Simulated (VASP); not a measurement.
# HfS2 in VASP: single point with PBE+D3(BJ)

Aim: the single point of HfS2 with PBE+D3(BJ).

Everything below comes from runs of VASP 6.6.1. Logs are shortened: lines on timing, memory, paths and dates and some standing lists are left out, and cuts for length are marked.

## (1) Starting point

The cell holds a slab with vacuum, 6 atoms: a = 3.618 Å, b = 3.618 Å, c = 23.322 Å, α = 90.00°, β = 90.00°, γ = 120.00°.

The cell was built by a generator and needn't be a form met in nature.

## (2) Single point, PBE+D3(BJ)

INCAR

```
ALGO = Normal
DIPOL = 0.5 0.5 0.379
EDIFF = 1E-6
ENCUT = 520
GGA = PE
IDIPOL = 3
ISIF = 2
ISMEAR = 1
IVDW = 12
LASPH = T
LCHARG = F
LDIPOL = T
LREAL = F
LWAVE = F
NBANDS = 31
NELM = 100
PREC = Accurate
SIGMA = 0.05
```

KPOINTS

```
k-points
0
Gamma
  9 9 1
```

POSCAR

```
HfS2
1.0
    3.6183568461      0.0000000000      0.0000000000
   -1.8091784231      3.1335889487      0.0000000000
    0.0000000000      0.0000000000     23.3218295060
Hf S
2 4
Direct
    0.0000000000      0.0000000000      0.2553445524
    0.0000000000      1.0000000000      0.5034833567
    0.3333333333      0.6666666667      0.3175984136
    0.6666666667      0.3333333333      0.1929522724
    0.3333333333      1.6666666667      0.5658695424
    0.6666666667      1.3333333333      0.4412298391
```

Potentials or basis: VASP PAW PBE potentials, release 64 (Hf_pv, S).

Launch:

```sh
cat potpaw_PBE.64/Hf_pv/POTCAR potpaw_PBE.64/S/POTCAR > POTCAR
mpirun -np 1 vasp_std > vasp.out
```

OUTCAR:

```text
EDIFF = 1E-6
   ENCUT = 520
   GGA = PE
   ISIF = 2
   ISMEAR = 1
   IVDW = 12
   LASPH = T
   LREAL = F
   NELM = 100
   PREC = Accurate
 IVDW          = 12

 ion  position               nearest neighbor table
   1  0.000  0.000  0.255-   3 2.54   3 2.54   3 2.54   4 2.55   4 2.55   4 2.55
   2  0.000  0.000  0.503-   6 2.54   6 2.54   6 2.54   5 2.55   5 2.55   5 2.55
   3  0.333  0.667  0.318-   1 2.54   1 2.54   1 2.54
   4  0.667  0.333  0.193-   1 2.55   1 2.55   1 2.55
   5  0.333  0.667  0.566-   2 2.55   2 2.55   2 2.55
   6  0.667  0.333  0.441-   2 2.54   2 2.54   2 2.54

  LATTYP: Found a hexagonal cell.
 ALAT       =     3.6183568461
 C/A-ratio  =     6.4454199787

  Lattice vectors:

 A1 = (   3.6183568461,   0.0000000000,   0.0000000000)
 A2 = (  -1.8091784231,   3.1335889487,   0.0000000000)
 A3 = (   0.0000000000,   0.0000000000,  23.3218295060)

Analysis of symmetry for initial positions (statically):
=====================================================================
 Subroutine PRICEL returns:
 Original cell was already a primitive cell.

 Routine SETGRP: Setting up the symmetry group for a
 hexagonal supercell.

 Subroutine GETGRP returns: Found 12 space group operations
 (whereof  6 operations were pure point group operations)
 out of a pool of 24 trial point group operations.

The static configuration has the point symmetry C_3v.
 The point group associated with its full space group is D_3d.

Analysis of symmetry for dynamics (positions and initial velocities):
=====================================================================
 Subroutine PRICEL returns:
 Original cell was already a primitive cell.

 Routine SETGRP: Setting up the symmetry group for a
 hexagonal supercell.

 Subroutine GETGRP returns: Found 12 space group operations
 (whereof  6 operations were pure point group operations)
 out of a pool of 24 trial point group operations.

The dynamic configuration has the point symmetry C_3v.
 The point group associated with its full space group is D_3d.

 Subroutine INISYM returns: Found 12 space group operations
 (whereof  6 operations are pure point group operations),
 and found     1 'primitive' translations

----------------------------------------------------------------------------------------

                                     Primitive cell

  volume of cell :     264.4332

  direct lattice vectors                    reciprocal lattice vectors
     3.618356846  0.000000000  0.000000000     0.276368540  0.159561451  0.000000000
[... 93 lines left out ...]
   NUPDOWN=      -1.0000    fix difference up-down
   EMIN   =  10.00;   EMAX   =-10.00  energy-range for DOS
   EFERMI =   0.00;   METHOD = LEGACY
   ISMEAR =     1;   SIGMA  =   0.05  broadening in eV -4-tet -1-fermi 0-gaus
   EFERMI_NEDOS =   21; number of points for ismear=-14 and -15
   IALGO  =     38    algorithm
   IMIX   =      4    mixing-type and parameters
     AMIX     =   0.40;   BMIX     =  1.00
     AMIX_MAG =   1.60;   BMIX_MAG =  1.00
  volume/ion in A,a.u.               =      44.07       297.41
  Fermi-wavevector in a.u.,A,eV,Ry     =   0.900438  1.701581 11.031443  0.810788
  Thomas-Fermi vector in A             =   2.023395
   LORBIT       =      0    0 simple, 1 ext, 2 COOP (PROOUT), +10 PAW based schemes
   GGA     = PE    functional components
   LHFCALC =     F    Hartree Fock is set to
   AEXX    =    0.0000 exact exchange contribution
   IVDW    =    12    specifies the selected vdW correction
   LEPSILON=     F    determine dielectric tensor
   LRPA    =     F    only Hartree local field effects (RPA)
 non-spin polarized calculation
 Methfessel and Paxton  Order N= 1 SIGMA  =   0.05
  energy-cutoff  :      520.00
  volume of cell :      264.43
 maximum number of plane-waves:      7148
 NGX is ok and might be reduce to    28
   NGX = 13   NGY = 13   NGZ = 87

 dipolmoment           0.000000      0.000000     -0.000004 electrons x Angstroem

 number of electron      44.0000001 magnetization

 dipolmoment           0.000000      0.000000      0.000910 electrons x Angstroem

 Free energy of the ion-electron system (eV)
  ---------------------------------------------------
  ext. energy  EPLUGINS =         0.00000000
  ---------------------------------------------------
  free energy    TOTEN  =       -45.79276238 eV

  energy without entropy =      -45.79283863  energy(sigma->0) =      -45.79278779

 E-fermi :  -1.4621     XC(G=0):  -5.2690

 val. band max:       -1.5039623583   @ k =   0.0000   0.0000   0.0000
 cond. band min:      -0.3146361917   @ k =   0.4444  -0.0000   0.0000
 fundamental gap:      1.1893261667
 Fermi energy:        -1.4620936657

 k-point     1 :       0.0000    0.0000    0.0000
  band No.  band energies     occupation
      1     -32.1712      2.00000
      2     -32.1706      2.00000
      3     -32.0576      2.00000
      4     -32.0576      2.00000
      5     -32.0576      2.00000
      6     -32.0576      2.00000
[... 397 lines left out ...]
     30       4.3299      0.00000
     31       4.6848      0.00000

------------------------ aborting loop because EDIFF is reached ----------------------------------------

 vacuum level on the upper side and lower side of the slab       (xc-potential included)        -0.136        -0.152

 Edisp (eV)   -1.68489

 E8    (eV) :    -0.7494

  FORCE on cell =-STRESS in cart. coord.  units (eV):
  Direction    XX          YY          ZZ          XY          YZ          ZX
  --------------------------------------------------------------------------------------
  -------------------------------------------------------------------------------------
  Total      -0.75035    -0.75035    -0.44779     0.00000     0.00000    -0.00000
  in kB      -4.54628    -4.54628    -2.71315     0.00000     0.00000    -0.00000
  external pressure =       -3.94 kB  Pullay stress =        0.00 kB

 VOLUME and BASIS-vectors are now :
 -----------------------------------------------------------------------------
  energy-cutoff  :      520.00
  volume of cell :      264.43
      direct lattice vectors                 reciprocal lattice vectors
     3.618356846  0.000000000  0.000000000     0.276368540  0.159561451  0.000000000
    -1.809178423  3.133588949  0.000000000     0.000000000  0.319122902  0.000000000
     0.000000000  0.000000000 23.321829506     0.000000000  0.000000000  0.042878283

 POSITION                                       TOTAL-FORCE (eV/Angst)
 -----------------------------------------------------------------------------------
      0.00000      0.00000      5.95510         0.000000      0.000000     -0.000921
      0.00000      0.00000     11.74215         0.000000     -0.000000      0.000921
     -0.00000      2.08906      7.40698         0.000000     -0.000000     -0.067200
      1.80918      1.04453      4.50000        -0.000000     -0.000000      0.068252
     -0.00000      2.08906     13.19711         0.000000      0.000000     -0.068252
      1.80918      1.04453     10.29029        -0.000000      0.000000      0.067200
 -----------------------------------------------------------------------------------
    total drift:                               -0.000000     -0.000000      0.124838

  FREE ENERGIE OF THE ION-ELECTRON SYSTEM (eV)
  ---------------------------------------------------
  free  energy   TOTEN  =       -47.4776528002 eV

  energy  without entropy=      -47.4777290518  energy(sigma->0) =      -47.47767822

 vacuum level on the upper side and lower side of the slab         4.732         4.715
```

It took 3.7 min on 1 thread of Intel Xeon Platinum 8559C (Emerald Rapids), shared host; peak memory 0.39 GiB.

What came out:

| Item | Value |
| --- | --- |
| Free energy | -47.4777 eV |
| Largest force | 0.068 eV/Å |
| Band gap on the k mesh | 1.19 eV, indirect (least direct gap 2.04 eV) |
| Dispersion energy per atom | -0.281 eV |

Forces in eV/Å, atoms in the order of the input:
```
Hf   0.000  0.000 -0.001
Hf   0.000  0.000  0.001
S    0.000  0.000 -0.067
S    0.000  0.000  0.068
S    0.000  0.000 -0.068
S    0.000  0.000  0.067
```

Levels at points of the mesh, in eV from the valence-band top:
| k point | band 20 | band 21 | band 22 | band 23 | band 24 | band 25 |
| --- | --- | --- | --- | --- | --- | --- |
| (0.00, 0.00, 0.00) | -0.08 | 0.00 | 0.00 | 2.04 | 2.04 | 2.07 |

Caveat: spin-orbit coupling is left out, which moves the levels of the heavy elements.
